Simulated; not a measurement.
Start of a relaxation of ZrMo2C3:

```cif
data_structure
_symmetry_space_group_name_H-M 'R3m:H'
_symmetry_Int_Tables_number 160
_cell_length_a 3.2905
_cell_length_b 3.2905
_cell_length_c 25.0506
_cell_angle_alpha 90.000
_cell_angle_beta 90.000
_cell_angle_gamma 120.000
_cell_volume 234.90
loop_
_atom_site_label
_atom_site_type_symbol
_atom_site_symmetry_multiplicity
_atom_site_Wyckoff_symbol
_atom_site_fract_x
_atom_site_fract_y
_atom_site_fract_z
_atom_site_occupancy
Zr1 Zr 3 a 0.00000 0.00000 0.00000 1
Mo1 Mo 3 a 0.33333 0.66667 0.22223 1
Mo2 Mo 3 a 0.33333 0.66667 0.11111 1
C1 C 3 a 0.00000 0.00000 0.27778 1
C2 C 3 a 0.66667 0.33333 0.05555 1
C3 C 3 a 0.00000 0.00000 0.16667 1
```

Theory: DFT PBE, scalar-relativistic, plane waves, PAW. Cutoff 420 eV, Gaussian smearing, Γ-centred meshes. Cell and atoms relax first on a coarse mesh, the cell is then made exact in the group found at 0.06 to 0.08 Å, and last on a converged mesh; the steps can't lower the symmetry of their start. No spin polarisation.

A guess keeps its type if space group and coordination stay and the shape of the cell changes little (axis ratios within about 15 %, angles within 6°); the volume may change.

Problem. Does this structure survive the relaxation?

Solution. It keeps its type. The symmetry stays R3m (No. 160). The volume per atom shrinks by 14.3 %, from 13.1 to 11.2 Å³. The shortest distance goes from 2.35 Å (Mo–C and Zr–C) to 2.16 Å (Mo–C). The ratio c/a of the conventional cell changes by a factor of 1.04. Counting neighbours within 15 % of an atom's shortest distance, the start has C 6, Mo 6, Zr 6 and the end C 6, Mo 6, Zr 6.

Formation energies are uncorrected and refer to the elements' standard structures at the same level.

Problem. At what energy does it end?

Solution. −0.28 eV/atom. It lies below the elements, which doesn't yet make it stable against other compounds or structures.

The last run used a 12×12×12 mesh for its 6-atom cell and Gaussian smearing of 0.10 eV. The reference form of C is held partly by dispersion forces, which this level lacks. A later test with randomly moved atoms came back to the same energy, though modes that don't fit the test's cell weren't probed.

Wall-clock times with 6 atoms in the input, where recorded: PBE single point, 14 s; PBE cell relaxation (2 runs), 22 s to 2.1 min each. They ran on one thread of Intel Xeon Gold 6455B (Sapphire Rapids). Launch command: `dft run input.yaml --threads 1 --pin off --max-ram 2560MiB --backend cpu --events-out ev --progress --plain --runs-dir out`. This isn't a like-for-like benchmark. The hosts were shared with other jobs. The program was a development build.
